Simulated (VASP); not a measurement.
Wanted: the native input for a VASP 6.6.1 run.

```
Task                   : relaxation of cell and atoms
Functional             : PW91
Potentials or basis    : VASP PAW PBE potentials, release 64 (Sn_d, S)
Cutoff                 : 600 eV
k mesh                 : 7 × 7 × 7
Occupations            : fermi-dirac, width 0.05 eV
Spin                   : no spin polarisation
Further INCAR settings : ALGO = Fast; EDIFF = 1e-06; IBRION = 2; EDIFFG = -0.005; NSW = 60; ISIF = 3
```

The structure of SnS lies in POSCAR:

```
SnS
1.0
    3.6631762100      0.0000000000      0.0000000000
    0.0000000000      3.6631762100      0.0000000000
    0.0000000000      0.0000000000      3.6631762100
Sn S
1 1
Direct
    0.0000000000      0.0000000000      0.0000000000
    0.5000000000      0.5000000000      0.5000000000
```

The cell was built by a generator and needn't be a form met in nature.

The input as run:

INCAR

```
ALGO     = Fast           # electronic algorithm
EDIFF    = 1E-6           # SCF threshold, eV
EDIFFG   = -0.005         # ionic threshold
ENCUT    = 600            # plane-wave cutoff, eV
GGA      = 91             # functional
IBRION   = 2              # ionic algorithm
ISIF     = 3              # what is computed and relaxed
ISMEAR   = -1             # smearing method
LASPH    = T              # aspherical terms in the spheres
LCHARG   = F              # write CHGCAR
LREAL    = F              # projectors in reciprocal space
LWAVE    = F              # write WAVECAR
NELM     = 60             # most SCF steps
NSW      = 60             # ionic steps
PREC     = Accurate       # precision mode
SIGMA    = 0.05           # smearing width, eV
```

KPOINTS

```
k-points
0
Gamma
  7 7 7
```

Potentials or basis: VASP PAW PBE potentials, release 64 (Sn_d, S).

Run with:

```bash
$ cat potpaw_PBE.64/Sn_d/POTCAR potpaw_PBE.64/S/POTCAR > POTCAR
$ mpirun -np 1 vasp_std > vasp.out
```

Results of the run:

```json
{"Relaxed volume": "22.49 Å³/atom", "Relaxed cell": "a = 3.556 Å, b = 3.556 Å, c = 3.556 Å, α = 90.00°, β = 90.00°, γ = 90.00°", "Space group after relaxing (to 0.05 Å)": "Pm-3m (No. 221)", "Energy gained by relaxing": "32.4 meV/atom", "Ionic steps": "3", "Pressure after relaxing": "0.0 GPa", "Band gap on the k mesh": "none (metal or under the smearing width)"}
```

Caveat: the PAW data sets were made with another functional, which shifts forces and pressure a little.

Wall time 27 s on 1 thread of Intel(R) Xeon(R) Platinum 8488C (Sapphire Rapids), on a shared host, peak memory 0.17 GiB.
